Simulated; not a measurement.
Structure: BeZn3Te4, ordered on the wurtzite lattice (P3m1) with 8 atoms a cell, at its r2SCAN minimum. It is trigonal, P3m1 (No. 156); a = 4.233 Å, c = 13.981 Å in the conventional setting, 27.12 Å³ an atom. Be has 4 Te at 2.46–2.56 Å; Zn has 4 Te at 2.62–2.64 Å; Zn has 4 Te at 2.62–2.65 Å; Te has 1 Be at 2.46 Å and 3 Zn at 2.62 Å; Te has 4 Zn at 2.62–2.64 Å; Te has 3 Be at 2.56 Å and 1 Zn at 2.65 Å.

```cif
data_structure
_symmetry_space_group_name_H-M 'P3m1'
_symmetry_Int_Tables_number 156
_cell_length_a 4.2333
_cell_length_b 4.2333
_cell_length_c 13.9814
_cell_angle_alpha 90.000
_cell_angle_beta 90.000
_cell_angle_gamma 120.000
_cell_volume 216.99
loop_
_atom_site_label
_atom_site_type_symbol
_atom_site_symmetry_multiplicity
_atom_site_Wyckoff_symbol
_atom_site_fract_x
_atom_site_fract_y
_atom_site_fract_z
_atom_site_occupancy
Be1 Be 1 b 0.33333 0.66667 0.00057 1
Zn1 Zn 1 b 0.33333 0.66667 0.50086 1
Zn2 Zn 1 c 0.66667 0.33333 0.24474 1
Zn3 Zn 1 c 0.66667 0.33333 0.75760 1
Te1 Te 1 b 0.33333 0.66667 0.17654 1
Te2 Te 1 b 0.33333 0.66667 0.68956 1
Te3 Te 1 c 0.66667 0.33333 0.43326 1
Te4 Te 1 c 0.66667 0.33333 0.94687 1
```

The questions ask for values computed with an electronic-structure code on this geometry. No spin polarisation. The prototype was imposed, so other structures may be more stable.

Given (12×12×2 mesh): The PBE gap is direct at Γ: 1.55 eV.

(1) What does r2SCAN give for the gap (12×12×2 mesh)?

(2) How does the gap change from PBE to HSE06 (6×6×2)?

(3) What does PBE0 give for the gap (6×6×2 mesh)?

Answers

(1) r2SCAN gives a direct gap of 2.09 eV at Γ. The gap differs by +0.54 eV from PBE's.

(2) HSE06 gives a direct gap of 2.53 eV at Γ. The gap differs by +0.98 eV from PBE's.

(3) PBE0 gives a direct gap of 3.15 eV at Γ. The gap differs by +1.60 eV from PBE's.

No spin-orbit coupling is included; it can move band edges with weight on the heavy atoms by tenths of an eV.

The meshes of the hybrids are coarse, so their gaps aren't converged to the digits shown.

Wall time of the runs with 8 atoms in the input: PBE relaxation, 49 s; PBE band structure, 51 s; r2SCAN single point, 60 s; r2SCAN relaxation, 1.9 min; PBE0 single point, 9.2 min; HSE06 single point, 9.3 min. They ran on 4 threads of Arm Neoverse N1. Launch command: `dft run input.yaml --threads 4 --pin off --max-ram 5529MiB --backend cpu --events-out ev --progress --plain --runs-dir out`. This isn't a like-for-like benchmark. The hosts were shared with other jobs. The program was a development build.
